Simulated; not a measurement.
ReO3-type GdCl₃

Level of theory: DFT, PBE+U (U_eff = 6 eV on Gd 4f), scalar-relativistic, collinear spin; plane waves to 420 eV with PAW datasets, 4×4×4 k-mesh, Gaussian smearing of 0.05 eV. The datasets are the program's generated set soft_2.

```
Gd Cl
1.0
     5.36498    0.00000    0.00000
     0.00000    5.36498    0.00000
     0.00000    0.00000    5.36498
Gd Cl
1 3
Direct
  0.00000 0.00000 0.00000
  0.50000 0.00000 0.00000
  0.00000 0.00000 0.50000
  0.00000 0.50000 0.00000
```

The start was a prototype's sites filled with these elements. The Crystallography Open Database lists the compound in space group P63/m, so this is a trial structure. The ideal cubic cell shuts out tilts of the octahedra, which such structures often take.

Magnetic state: ferromagnetic, site spin moments Gd 6.96 μB.

The cell above was scaled in volume, its shape and atoms being fixed by the lattice's symmetry. Energies are counted from the cell above.

The cell is relaxed to zero pressure at this level.

```tsv
V (Å³/atom)	ΔE (meV/atom)	P from the stress (GPa)
36.482	14.13	2.23
37.061	7.29	1.56
37.833	1.78	0.74
38.605	0.00	0.01
39.377	1.56	-0.65
40.149	6.14	-1.24
41.308	17.96	-2.01
42.466	34.94	-2.67
```

Question: Do the energies and the pressures agree? Compare −ΔE/ΔV between neighbouring points (1 meV/Å³ = 0.1602 GPa) with the mean of their pressures.

Answer: 
```json
{"interval (Å³/atom)": "36.48 to 37.06", "−ΔE/ΔV (GPa)": "1.9", "mean P (GPa)": "1.9"}
{"interval (Å³/atom)": "37.06 to 37.83", "−ΔE/ΔV (GPa)": "1.1", "mean P (GPa)": "1.2"}
{"interval (Å³/atom)": "37.83 to 38.61", "−ΔE/ΔV (GPa)": "0.4", "mean P (GPa)": "0.4"}
{"interval (Å³/atom)": "38.61 to 39.38", "−ΔE/ΔV (GPa)": "-0.3", "mean P (GPa)": "-0.3"}
{"interval (Å³/atom)": "39.38 to 40.15", "−ΔE/ΔV (GPa)": "-0.9", "mean P (GPa)": "-0.9"}
{"interval (Å³/atom)": "40.15 to 41.31", "−ΔE/ΔV (GPa)": "-1.6", "mean P (GPa)": "-1.6"}
{"interval (Å³/atom)": "41.31 to 42.47", "−ΔE/ΔV (GPa)": "-2.3", "mean P (GPa)": "-2.3"}
```
They differ by 0.01 GPa at most.

Question: What do the two routes give for V0, B0 and B0′?

Answer: A third-order Birch–Murnaghan fit of the energies: V0 = 38.62 Å³/atom, B0 = 35 GPa, B0′ = 4.4. A polynomial of P in ln V, with B = −dP/d ln V at P = 0: V0 = 38.62 Å³/atom, B0 = 35 GPa, B0′ = 4.4.

B0·V0 = 34.7 GPa × 38.62 Å³ = 8.35 eV/atom sets the scale: near the minimum ΔE ≈ ½ B0 V0 x², with x = V/V0 − 1, and a pressure of 0.3 GPa squeezes the volume by about 1 %. At the ends of the curve: x = −5.5 % predicts 12.8 meV/atom and the run gives 14.1; x = +10.0 % predicts 41.5 meV/atom and the run gives 34.9. Compression costs more and expansion less than the parabola says, since the crystal stiffens as it shrinks; B0′ measures that.

Scalar-relativistic only: spin–orbit splittings of the heavy atoms' levels are missing. The run wasn't fully tested for a lower electronic state. The program warned that the potential is rough where the density is thin (voids or gaps), so long spacings are poorly fixed. Site moments are of spin, integrated over atomic spheres. The moments were started parallel, and the real magnetic order may be another.

Cost: 8 of the runs behind this (inputs of 4 atoms) took 5.1 to 28 s of wall time each (median 6.2 s), on 2 threads of Arm Neoverse V2. Launch command: `dft run input.yaml --threads 2 --pin off --max-ram 2662MiB --backend cpu --events-out ev --progress --plain --runs-dir out`. The hosts were shared, and the program was a development build.
